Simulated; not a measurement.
All numbers below come from an electronic-structure code, DFT PBE, scalar-relativistic, plane waves, PAW. Settings: cutoff 420 eV, Γ-centred meshes spaced at most about 0.3 Å⁻¹, and about 0.25 Å⁻¹ or finer for metals (2π included), Gaussian smearing. Spin is collinear in cells that carry moments; the others ran without spin or lost their moments.

Temperature and zero-point effects are left out.

Compare these two cells of MgNi₂S₃, each relaxed at this level.

A. (opposed moments near 0.9 μB on the magnetic atoms, averaged by element; signs in the order of the file 0 0 + + − − 0 0 0 0 0 0)

```
CELL_PARAMETERS angstrom
3.54948 0.00000 0.00000
-1.77474 3.07394 0.00000
0.00000 0.00000 16.61762
ATOMIC_POSITIONS crystal
Mg 0.00000 0.00000 0.50000
Mg 0.00000 0.00000 0.00000
Ni 0.00000 0.00000 0.17114
Ni 0.00000 0.00000 0.67114
Ni 0.00000 0.00000 0.82886
Ni 0.00000 0.00000 0.32886
S 0.33333 0.66667 0.90470
S 0.33333 0.66667 0.25000
S 0.33333 0.66667 0.59530
S 0.66667 0.33333 0.09530
S 0.66667 0.33333 0.40470
S 0.66667 0.33333 0.75000
```

B. (no moments)

```
CELL_PARAMETERS angstrom
-1.74168 1.74168 7.28820
1.74168 -1.74168 7.28820
1.74168 1.74168 -7.28820
ATOMIC_POSITIONS crystal
Mg 0.00000 0.00000 0.00000
Ni 0.66750 0.66750 0.00000
Ni 0.33250 0.33250 0.00000
S 0.17727 0.17727 0.00000
S 0.82273 0.82273 0.00000
S 0.50000 0.50000 0.00000
```

Task: Which would you expect to be lower, and how large is the difference?

Result: A is lower, by 45 meV/atom. A has Mg and Ni ordered on nickel arsenide sites, space group P6_3/mmc (No. 194), 15.1 Å³/atom and a gap of 0.28 eV on its mesh; B has Mg and Ni ordered on rock salt sites, space group I4/mmm (No. 139), 14.7 Å³/atom and no gap. Counting S atoms around Mg and Ni (those within 1.25 times the shortest such distance or 1.15 times the sum of covalent radii), A and B both have Mg 6, Ni 6. Their magnetic states differ too, which can make part of the margin. Both come from invented guesses.

Kohn–Sham gaps at this level usually fall short of measured ones. No Hubbard U is applied to the 3d shell of Ni. Another magnetic order may lie lower. Cells relaxed within their symmetry can be saddle points.
